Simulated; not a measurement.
A run on a free-standing 1T monolayer of HfS₂ left the output below. The cell was relaxed with r2SCAN and then strained (in-plane biaxial +4.0 %), with the atoms relaxed again with r2SCAN; k points keep the names of the unstrained zone.

The cell given to it:
```cif
data_structure
_symmetry_space_group_name_H-M 'P 1'
_symmetry_Int_Tables_number 1
_cell_length_a 3.7949
_cell_length_b 3.7949
_cell_length_c 30.4303
_cell_angle_alpha 90.000
_cell_angle_beta 90.000
_cell_angle_gamma 120.000
_cell_volume 379.53
loop_
_atom_site_label
_atom_site_type_symbol
_atom_site_fract_x
_atom_site_fract_y
_atom_site_fract_z
_atom_site_occupancy
Hf1 Hf 0.00000 0.00000 0.29576 1
S1 S 0.33333 0.66667 0.34059 1
S2 S 0.66667 0.33333 0.25093 1
```
The sheet repeats along a and b alone.

The log, with set-up remarks and timings taken out:
```
scf.n_extra_bands = 4 over 19 filled bands (N_el = 38.0): the run solves 23 bands
Pseudopotential: Hf, paw, valence charge 26, recommended cutoff 500 eV
Pseudopotential: S, paw, valence charge 6, recommended cutoff 500 eV
Crystal: 3 atoms, lattice volume = 379.529 Å³
Basis set: ecut = 500 eV, 9519 PW (Γ)
Symmetry: 12 space group operations
Space group: P-3m1 (ITA 164)
k-points: 19 of 144
SCF 1 converged in 7 iterations: F = -17549.949090 eV  dr2 = 5.30e-8
WARN: The output density's exchange-correlation potential varies sharply where the density is thin. Do not read a vacuum level from v_tot or v_xc, or from such a field of the output density. […]
Free energy (F): -17549.949090 eV
Fermi energy:    -6.981047 eV
--- Forces (eV/Å), atoms counted from 1 ---
  atom   1  Hf      0.00000      0.00000      0.00000
  atom   2  S       0.00000      0.00000      0.00360
  atom   3  S       0.00000      0.00000    -0.00360
--- 2D stress c σ (N/m, compression-positive) ---
       -3.517466       0.000000       0.000000
        0.000000      -3.517466       0.000000
        0.000000       0.000000       0.000000
  P = ½ c Tr σ = -3.5175 N/m
--- Band table (eV; the first three rows and the last of 19) ---
  k-point 0: bands = […, -10.4497, -9.7316, -9.7316, -7.3695, -6.9810, -6.9810, -4.4966, -4.4966, -3.4548, -0.6825]
  k-point 1: bands = […, -10.3788, -9.8259, -9.6881, -7.4137, -7.2369, -7.1484, -4.4381, -4.2761, -3.3158, -1.1269]
  k-point 2: bands = […, -10.2042, -9.9970, -9.5727, -8.2680, -7.4970, -7.0439, -4.4743, -3.7934, -3.0059, -1.5536]
  k-point 18: bands = […, -10.5081, -10.1088, -10.1088, -8.4130, -8.4070, -8.4070, -3.9823, -2.8773, -2.8773, -0.7730]
```

The file bands.tsv (bands near the Fermi energy, numbered from 0, rounded):
```tsv
# k_distance	band_14	band_15	band_16	band_17	band_18	band_19	band_20	band_21	band_22
# fermi_ev = -6.981047
# [0, 0, 0] at k_distance = 0.000000
# [0.5, 0, 0] at k_distance = 0.955905
# [0.3333333333, 0.3333333333, 0] at k_distance = 1.507797
# [0, 0.5, 0] at k_distance = 2.059690
# levels_relative_to = fermi_ev
0.000	-2.751	-2.751	-0.388	0.000	0.000	2.484	2.484	3.526	6.299
0.956	-2.693	-2.296	-1.740	-1.151	-0.882	2.130	4.060	4.205	6.635
1.508	-3.128	-3.128	-1.432	-1.426	-1.426	2.999	4.104	4.104	6.208
2.060	-2.693	-2.296	-1.740	-1.151	-0.882	2.130	4.060	4.205	6.635
```
In order the rows are Γ, M, K, M.

Q: Reconstruct the input.

A:
```yaml
crystal:
  # lattice and atoms as above
  periodic: [true, true, false]
kpoints:
  mp_grid: { grid: [12, 12, 1] }
  band_path:
    path:
      - [0.0, 0.0, 0.0]
      - [0.5, 0.0, 0.0]
      - [0.3333333333, 0.3333333333, 0.0]
      - [0.0, 0.5, 0.0]
    npoints: 1
hamiltonian:
  xc: r2scan
scf:
  occupations: { method: fixed }
  n_extra_bands: 4
output:
  forces: true
  stress: true
  eigenvalues: true
```
The cutoff of 500 eV is the one that these potentials recommend for a meta-GGA. A stress in N/m and a mesh with one point along c mark a sheet. A single point prints forces and stress when the output block asks for them. Close relatives of this functional can't be ruled out from these lines alone. Keys that only write grids to files are left aside. This is the file that was run, less any keys that only write grids; thresholds and some counts can't be read off the log exactly.

Run as `dft run input.yaml --threads 4 --pin off --max-ram 5529MiB --backend cpu --events-out ev --progress --plain --runs-dir out`. It took 8.6 s on 4 threads of Arm Neoverse V2, with other jobs on the host; peak host memory 1.5 GiB.

No spin polarisation and no zero-point or thermal motion; the cell was built from a prototype and may be hypothetical.

Spin-orbit coupling is left out, which matters wherever the heavy atoms make up the band edges.
